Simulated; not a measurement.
**An added P started as a split pair with a P atom in zincblende BP, 65 atoms, charge 0**

All numbers come from an electronic-structure code (PAW, plane waves, no spin–orbit coupling) at the single k point (¼, ¼, ¼) without its symmetry partners. The atoms were relaxed with PBEsol in a fixed cell; other functionals are single points on those atoms unless said otherwise. The valence top and gap of the host come from its small cell on a dense mesh, with the band extrema sought between the mesh points, lined up by the mean potential, PBEsol gap 1.11 eV, r²SCAN gap 1.39 eV.

Cell: a = 9.040 Å, b = 9.040 Å, c = 9.040 Å, α = 90.00°, β = 90.00°, γ = 90.00°.

Nearest atoms after relaxation, from the placed atom (for vacancies from the middle of the vacant sites): B at 1.86 Å, B at 1.93 Å, P at 1.99 Å, P at 2.39 Å, P at 2.51 Å, B at 2.66 Å, B at 2.71 Å, P at 2.77 Å.

Chemical potentials μ are those of reference phases of the elements at zero temperature by the same functional (the usual solids, diamond for C, grey Sn, and the molecules H2, N2, O2, F2, Cl2, Br2 and S8).

| functional | E(defect) − E(host) − Σ nμ + q·E_VBM (eV) | monopole (eV) | alignment (eV) | formation energy at E_F = VBM (eV) | moment (μB) | wall time, shared host |
| --- | --- | --- | --- | --- | --- | --- |
| PBEsol | 7.13 | 0.00 | 0.00 | 7.13 | 1.0 | 17 s on NVIDIA GB300 (relaxation) |

(1) Estimate the formation energy and moment that r²SCAN gives on these atoms.

r²SCAN one-electron levels near the gap (the ten most localised at most), from the host's valence top:

| level (eV) | spin | filling | atoms sharing it | element of the atom with most weight |
| --- | --- | --- | --- | --- |
| -0.06 | up | 1.00 | 17.4 | P |
| 0.14 | down | 1.00 | 11.7 | P |
| 0.23 | up | 1.00 | 13.9 | P |
| 0.87 | down | 0.00 | 11.5 | P |

All elements are taken at their own reference at once; growth conditions shift these energies, within the limits that competing phases set.

One k point and a cell of this size can leave errors of several tenths of an eV in such numbers.

Results:

(1) 8.09 eV at E_F = VBM, moment 1.0 μB.
